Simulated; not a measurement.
Runs of the program on MgTe2. It takes space group P4/mmm (No. 123, tetragonal). Conventional cell: a = 4.687 Å, b = 4.687 Å, c = 4.173 Å, α = 90.00°, β = 90.00°, γ = 90.00°. Mg (site symmetry 4/mmm) is surrounded by 8 Te at 3.14 Å. Te (site symmetry mmm) is surrounded by 4 Mg at 3.14 Å and 4 Te at 3.31 Å. The cell was built by a generator and needn't be a form met in nature.

| task | level | spin | cell | k mesh | cutoff (eV) | points for each segment of the path | gap on the mesh (eV) | pressure (GPa) | relaxed volume (Å³/atom) |
| --- | --- | --- | --- | --- | --- | --- | --- | --- | --- |
| single point | PBE | off | as given | 6 × 6 × 7 | 420 | - | none | 0.0 | - |
| relaxation of cell and atoms | BLYP+D4 | off | relaxed | 6 × 6 × 7 | 420 | - | none | 0.0 | 29.80 |
| band structure | r2SCAN | SOC, no magnetisation | as given | 5 × 5 × 5 | 500 | 14 | none | -0.3 | - |
| relaxation of cell and atoms | BLYP | off | relaxed | 6 × 6 × 7 | 420 | - | none | 0.0 | 32.67 |
| relaxation of cell and atoms | BLYP+D3(BJ) | off | relaxed | 6 × 6 × 7 | 420 | - | none | 0.0 | (a) |

Alike in all rows: potentials or basis built-in PAW; smearing fermi-dirac 0.05 eV.

Task: Fill in the values left out.

Result: (a) 29.00.

Caveats: the PAW data sets come from PBE, with cores solved anew for the run's functional, which leaves a small shift of forces and pressure (some runs); the plane-wave basis is chosen anew once the cell has moved, so the energies of steps on either side of that aren't comparable (some runs); pairwise dispersion overbinds metals, which lowers pressure and volume (some runs).

A k mesh can miss the band edges, and rows without SOC leave out spin-orbit coupling on Te.

A gap of «none» marks a metal or a gap under the smearing width.

Wall time of the runs with 3 atoms in the input: PBE single point, 3 s; BLYP+D4 cell relaxation, 9.6 s; BLYP+D3(BJ) cell relaxation, 12 s; BLYP cell relaxation, 12 s; r2SCAN band structure with spin-orbit coupling, 2.1 min. They ran on 2 threads of Arm Neoverse V2. Launch command: `dft run input.yaml --threads 2 --pin off --max-ram 5632MiB --backend cpu --events-out ev --progress --plain --runs-dir out`. The times give a sense of scale, and aren't a controlled comparison. The hosts were shared, and the program was a development build.
